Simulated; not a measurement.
H started in the widest void in rocksalt SrO, 65 atoms, charge −1

All numbers come from an electronic-structure code (PAW, plane waves, no spin–orbit coupling) at the single k point (¼, ¼, ¼) without its symmetry partners. The atoms were relaxed with PBEsol in a fixed cell; other functionals are single points on those atoms unless said otherwise. The valence top and gap of the host come from its small cell on a dense mesh, with the band extrema sought between the mesh points, lined up by the mean potential, PBEsol gap 3.20 eV, HSE06 gap 4.79 eV. The charge correction uses an assumed dielectric constant of 14.5.

Cell: a = 10.245 Å, b = 10.245 Å, c = 10.245 Å, α = 90.00°, β = 90.00°, γ = 90.00°.

Nearest atoms after relaxation, from the placed atom (for vacancies from the middle of the vacant sites): Sr at 2.17 Å, Sr at 2.17 Å, Sr at 2.17 Å, Sr at 2.17 Å, O at 2.45 Å, O at 2.45 Å, O at 2.45 Å, O at 2.45 Å.

Chemical potentials μ are those of reference phases of the elements at zero temperature by the same functional (the usual solids, diamond for C, grey Sn, and the molecules H2, N2, O2, F2, Cl2, Br2 and S8).

```csv
functional,E(defect) − E(host) − Σ nμ + q·E_VBM (eV),monopole (eV),alignment (eV),formation energy at E_F = VBM (eV),moment (μB),"wall time, shared host"
PBEsol,3.56,0.14,-0.01,3.69,0 (no spin),5.3 s on NVIDIA GB200 (relaxation)
```

Problem. Estimate the formation energy and moment that HSE06 gives on these atoms.

Solution. 4.94 eV at E_F = VBM (4.81 eV before the monopole term 0.14 eV and the alignment -0.01 eV), moment 0 (no spin).

Problem. How does the monopole term follow by hand for this cubic cell?

Solution. q²·α·e²/(4πε₀)/(2εL) with the Madelung constant α = 2.837 and e²/4πε₀ = 14.40 eV·Å: 1 × 2.837 × 14.40 / (2 × 14.5 × 10.245) = 0.14 eV.

HSE06 one-electron levels near the gap (the ten most localised at most), from the host's valence top, not corrected for the charge's images:

| level (eV) | spin | filling | atoms sharing it | element of the atom with most weight |
| --- | --- | --- | --- | --- |
| -0.22 | both | 2.00 | 16.5 | O |
| -0.21 | both | 2.00 | 16.9 | O |
| -0.21 | both | 2.00 | 16.9 | O |
| -0.18 | both | 2.00 | 20.6 | spread |
| -0.18 | both | 2.00 | 20.6 | spread |
| 1.33 | both | 2.00 | 4.3 | H |

All elements are taken at their own reference at once; growth conditions shift these energies, within the limits that competing phases set.

One k point and a cell of this size can leave errors of several tenths of an eV in such numbers.
